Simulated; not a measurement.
Screening candidate structures of Te2Mo2Pt

Method: DFT PBE, scalar-relativistic, plane waves, PAW. The screen uses 420 eV, coarse Γ-centred meshes (up to 0.6 Å⁻¹ on the start cell), Gaussian smearing of 0.2 eV, tolerances of 0.08 eV/Å and 0.8 GPa and 16 steps at most, with the symmetry of each start kept. No spin polarisation. Energies are free energies per atom, good to about 0.1 eV/atom between metallic cells, end volumes are rough, and groups of ends are read at 0.1 Å.

The candidates are structure types from databases with the species swapped, cells proposed by chemical analogy and random cells on Wyckoff sites, with guessed sizes.

| # | made from | sites | V start (Å³/atom) |
| --- | --- | --- | --- |
| 1 | proposed by analogy (P-3m1) | Te 2d; Mo 2d; Pt 1a | 23.1 |
| 2 | proposed by analogy (P-6m2) | Te 1e, 1b; Mo 2h; Pt 1a | 23.1 |
| 3 | EuIn2As2 cell (P6_3/mmc) | Te 4f; Mo 4f; Pt 2a | 26.1 |
| 4 | DySi2Ir2 cell (P4/nmm) | Te 2b, 2c; Mo 2a, 2c; Pt 2c | 23.1 |
| 5 | HoP2Ru2 cell (I4/mmm) | Te 4d; Mo 4e; Pt 2a | 20.4 |
| 6 | random sites (P4mm) | Te 2c; Mo 1a, 1b; Pt 1b | 23.7 |
| 7 | Ce2InCu2 cell (P4/mbm) | Te 4h; Mo 4g; Pt 2a | 24.0 |
| 8 | random sites (P6/mmm) | Te 2d; Mo 2e; Pt 1a | 29.8 |
| 9 | proposed by analogy (P3m1) | Te 1b, 1b; Mo 1a, 1c; Pt 1a | 23.0 |
| 10 | random sites (P6/mmm) | Te 4h; Mo 3f, 1b; Pt 2c | 29.3 |
| 11 | proposed by analogy (I4/mmm) | Te 4e; Mo 4d; Pt 2a | 23.0 |
| 12 | proposed by analogy (P4/mbm) | Te 4g; Mo 4h; Pt 2a | 23.1 |
| 13 | proposed by analogy (P-3m1) | Te 2d; Mo 2d; Pt 1a | 23.1 |
| 14 | random sites (P-6m2) | Te 1f, 1e; Mo 2i; Pt 1b | 28.8 |
| 15 | random sites (P6/mmm) | Te 2d; Mo 2e; Pt 1b | 25.1 |
| 16 | random sites (P6/mmm) | Te 2c; Mo 2e; Pt 1a | 26.0 |
| 17 | random sites (Pn-3m) | Te 4c; Mo 4b; Pt 2a | 26.4 |
| 18 | TmAl2Ge2 cell (P-3m1) | Te 2d; Mo 2d; Pt 1a | 26.0 |
| 19 | random sites (P4/mmm) | Te 2e; Mo 1c, 1a; Pt 1b | 29.0 |
| 20 | random sites (P4/mmm) | Te 2f; Mo 2e; Pt 1a | 23.2 |
| 21 | TmGe2Rh2 cell (I4/mmm) | Te 4e; Mo 4d; Pt 2a | 22.6 |
| 22 | random sites (Cmmm) | Te 2b, 2c; Mo 4e; Pt 2a | 26.0 |

Question: Rank the ends, and say which starts fall together.

Answer: The lowest end has space group P-3m1 (No. 164) and 26.6 Å³/atom; only candidate 18 reaches it. The lowest start before relaxing, candidate 1, ends close behind.

```csv
#,E start (eV/atom),E end (eV/atom),end group,V end (Å³/atom),finished,same end as
18,0.80,0.00,P-3m1,26.6,yes,-
1,0.14,0.12,P-3m1,21.9,yes,-
7,0.60,0.20,P4/mbm,19.5,yes,-
3,0.87,0.21,P6_3/mmc,24.6,yes,-
9,0.69,0.25,P3m1,19.7,yes,-
13,0.59,0.28,P-3m1,21.8,yes,-
2,0.75,0.37,P-6m2,20.7,yes,-
4,0.70,0.44,P4/nmm,22.5,yes,-
12,0.91,0.45,P4/mbm,19.0,yes,-
5,0.84,0.62,I4/mmm,21.9,yes,-
11,0.80,0.67,I4/mmm,22.0,yes,-
21,0.70,0.67,I4/mmm,22.0,yes,11
6,1.17,0.73,P4mm,23.2,yes,-
17,1.00,0.86,Pn-3m,22.7,yes,-
22,4.40,1.15,Cmmm,30.6,yes,-
8,2.35,1.22,P6/mmm,33.1,yes,-
16,4.22,1.29,P6/mmm,34.1,yes,-
15,4.56,1.31,P6/mmm,34.3,yes,16
20,1.72,1.36,P4/mmm,27.1,yes,-
19,2.08,1.62,P4/mmm,25.7,yes,-
14,2.73,1.64,P-6m2,31.8,yes,-
10,11.52,2.45,P6/mmm,51.3,yes,-
```

Energies count from the lowest end; groups are read at 0.1 Å. Ends are matched loosely, so a merged end can be a slightly distorted copy, and ends listed apart can be strained forms of one structure.

Weakly bound directions are ill-defined at this level, which has no dispersion term (P-3m1 at 26.6 Å³/atom, P-3m1 at 21.9 Å³/atom), and this can change margins and order among such cells. Spin–orbit coupling, which can matter for Pt and Te, is left out. The runs shown took about 10 CPU minutes on Intel(R) Xeon(R) 6975P-C (Granite Rapids), a shared host. Some candidate types were left out of the draw beforehand, so a known form may be missing.
